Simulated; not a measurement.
Level of theory: DFT PBE, scalar-relativistic, plane waves, PAW. Cutoff 420 eV, Γ-centred meshes of about 0.25 Å⁻¹ or finer for metals and 0.3 Å⁻¹ for insulators (2π included), Gaussian smearing. No spin polarisation.

Relaxed structures of TePd2Se5, with energies over the first row. Coordination counts Se atoms around Pd and Te (those within 1.25 times the shortest such distance or 1.15 times the sum of covalent radii, 1.27 where that leaves under three; a plus sign parts nearer from farther groups; the shortest distance is added where it exceeds 1.18 times the sum of covalent radii).

```json
{"#": "1", "form": "Cmcm", "sites": "Te 4c; Pd 8f; Se 8f, 4c, 8f", "V (Å³/atom)": "22.7", "coordination": "Te 4, Pd 6", "ΔE (meV/atom)": "0"}
{"#": "2", "form": "P-3m1", "sites": "Te 1a; Pd 2d; Se 2d, 1b, 2d", "V (Å³/atom)": "23.8", "coordination": "Te 6, Pd 6", "ΔE (meV/atom)": "15"}
{"#": "3", "form": "P-6m2", "sites": "Te 1f; Pd 2h; Se 2g, 2i, 1c", "V (Å³/atom)": "21.7", "coordination": "Te 6 from 3.1 Å, Pd 6", "ΔE (meV/atom)": "106"}
```

A further structure, relaxed alike:

```
CELL_PARAMETERS angstrom
5.87694 0.00000 0.00000
0.78369 6.10332 0.00000
0.04226 0.03988 6.16227
ATOMIC_POSITIONS crystal
Te 0.00000 0.50000 0.00000
Pd 0.00000 0.00000 0.00000
Pd 0.50000 0.00000 0.50000
Se 0.39205 0.90247 0.13484
Se 0.60795 0.09753 0.86516
Se 0.12550 0.87960 0.61846
Se 0.87450 0.12040 0.38154
Se 0.50000 0.50000 0.00000
```

Task: Where does it fall in the ranking, and at what energy?

Result: It falls between rows 2 and 3, 32 meV/atom above row 1, with space group P-1 (No. 2) and 27.6 Å³/atom. Counting Se atoms around Pd and Te, this cell has Te 2+2, Pd 4 and row 1 has Te 4, Pd 6. This cell holds Se–Se chains (shortest 2.44 Å); in row 1 the shortest Se–Se distance is 2.72 Å, near bonding range too. Te has 2 Se at 2.94 Å, 2 Pd at 3.08 Å, 2 Se at 3.44 Å and 2 Se at 3.69 Å; around Pd on its first site lie 4 Se at 2.45–2.55 Å and 2 Te at 3.08 Å; Pd on its second site is surrounded by 4 Se at 2.44–2.51 Å; around Se on a site of symmetry 1 lie 2 Pd at 2.44–2.45 Å, 2 Se at 2.48–2.62 Å, 4 Se at 3.37–3.63 Å and 1 Te at 3.69 Å; 2 more sites not described.

The k mesh leaves some 4 meV/atom of noise in the energy of each metallic cell. No dispersion correction is applied, so the spacing and binding between layers, chains or molecules are poorly described (P-3m1), and this can change margins and order among such cells. These runs have no spin–orbit coupling, which can matter for Te. Trial moments fell under 0.15 μB along the way in P-3m1 and P-6m2; another start might hold them. Cells relaxed within their symmetry can be saddle points.

Wall time of the runs, where recorded: PBE single point (4 runs, 8 atoms), 44 to 74 s each on one thread; PBE cell relaxation (4 runs, 8 to 16 atoms), 2.9 to 5.8 min each on 1 to 4 threads. They ran on Arm Neoverse V2. Launch command of the longest: `dft run input.yaml --threads 4 --pin off --max-ram 10240MiB --backend cpu --events-out ev --progress --plain --runs-dir out`. This isn't a like-for-like benchmark. The hosts were shared with other jobs. The program was a development build.
